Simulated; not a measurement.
## Mo2N at a changed volume — N-14 nuclear quadrupole resonance

Cell: a structure deposited in the COD, relaxed with PBE at fixed cell and then changed (volume scaled by 1.04, ions relaxed).

Space group I4_1/amd:1 (No. 141); a = 4.2553, c = 8.1053 Å.

```csv
site,Wyckoff,site symmetry,x,y,z
Mo,8e,2mm.,0.0000,0.0000,0.2595
N,4a,-4m2,0.0000,0.0000,0.0000
```

One atom of each set is listed; the run and its k-mesh use a cell of 6 atoms with edges of 5.05, 5.05, 5.05 Å.

Level of theory: DFT, PBE, plane waves and PAW, scalar-relativistic, 420 eV cutoff, Γ-centred 16×16×16 k-points, Fermi–Dirac smearing 0.05 eV.

N-14: I = 1, Q = 20.44 mb (year-2017 value). Static lattice, zero field.

(1) The simulated lines lie at 0.426 MHz. What are |C_Q|, η and |V_zz| at N?

Results:

(1) For I = 1 the lines are ν± = (3/4)|C_Q|(1 ± η/3) and ν₀ = |C_Q|η/2. Here |C_Q| = 0.568 MHz, η = 0.00 and |V_zz| = 1.15 × 10²¹ V/m². The calculation gives V_zz positive; the lines don't show the sign. The site has 6 Mo at 2.10–2.13 Å.

An axis of threefold or higher order runs through N, so V_zz lies along it and η is zero.

The run finds no gap above 0.1 eV (a metal, or nearly one), so the gradients can move by 10 % or more with the k-mesh. Without spin–orbit coupling (the program notes it for Mo) the gradients can shift by some per cent, and by up to a factor of two, as the program warns.

The run behind this (6 atoms in its input) took 98 s of wall time on one thread of Intel Xeon 6975P-C (Granite Rapids), with a peak memory of 1.2 GiB. Launch command: `dft run input.yaml --threads 1 --pin off --max-ram 3072MiB --backend cpu --events-out ev --progress --plain --runs-dir out`. The host was shared, and the program was a development build.
